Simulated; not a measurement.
These are results of DFT PBE, scalar-relativistic, plane waves, PAW, not measurements. Settings: cutoff 420 eV, Γ-centred meshes spaced at most about 0.3 Å⁻¹, and about 0.25 Å⁻¹ or finer for metals (2π included), Gaussian smearing. Spin is collinear in cells that carry moments; the others ran without spin or lost their moments.

All energies are static (0 K, no zero-point motion).

**Question.** Order these relaxed structures of ScIn₃As₂ by energy, lowest first, with the energy over the lowest of them.
A.
(no moments)
```
Sc In As
1.0
     3.00008   -7.01033    0.00000
     3.00008    7.01033    0.00000
     0.00000    0.00000    3.90261
Sc In As
1 3 2
Cartesian
  0.0000 0.0000 0.0000
  3.0001 4.6288 1.9513
  3.0001 -4.6288 1.9513
  3.0001 0.0000 0.0000
  3.0001 -1.9085 1.9513
  3.0001 1.9085 1.9513
```

B.
(parallel moments up to 0.6 μB)
```
Sc In As
1.0
     4.90163    0.00000    0.00000
    -2.45081    4.24493    0.00000
     0.00000    0.00000   11.65047
Sc In As
1 3 2
Direct
  0.00000 0.00000 0.50000
  0.00000 0.00000 0.24514
  0.00000 0.00000 0.75486
  0.00000 0.00000 0.00000
  0.33333 0.66667 0.00000
  0.66667 0.33333 0.00000
```

**Answer.** A (0 meV/atom), B (693 meV/atom). Forms: A Cmmm; B P6/mmm. Counting As atoms around In and Sc (those within 1.25 times the shortest such distance or 1.15 times the sum of covalent radii; a plus sign parts nearer from farther groups; the shortest distance is added where it is long for a bond; a slash parts the counts of unlike sites): A has Sc 8 from 4.1 Å, In 1+2/4; B has Sc 12 from 6.5 Å, In 6/6 from 4.0 Å. Both come from invented guesses. The lowest form computed isn't among them: it has space group P6mm (No. 183), 25.0 Å³/atom and lies 25 meV/atom below the best shown. Even the lowest of the cells shown lies +0.15 eV/atom against the elements.

Another magnetic order may lie lower. Cells relaxed within their symmetry can be saddle points. Some candidate types were left out of the draw beforehand, so a known form may be missing.
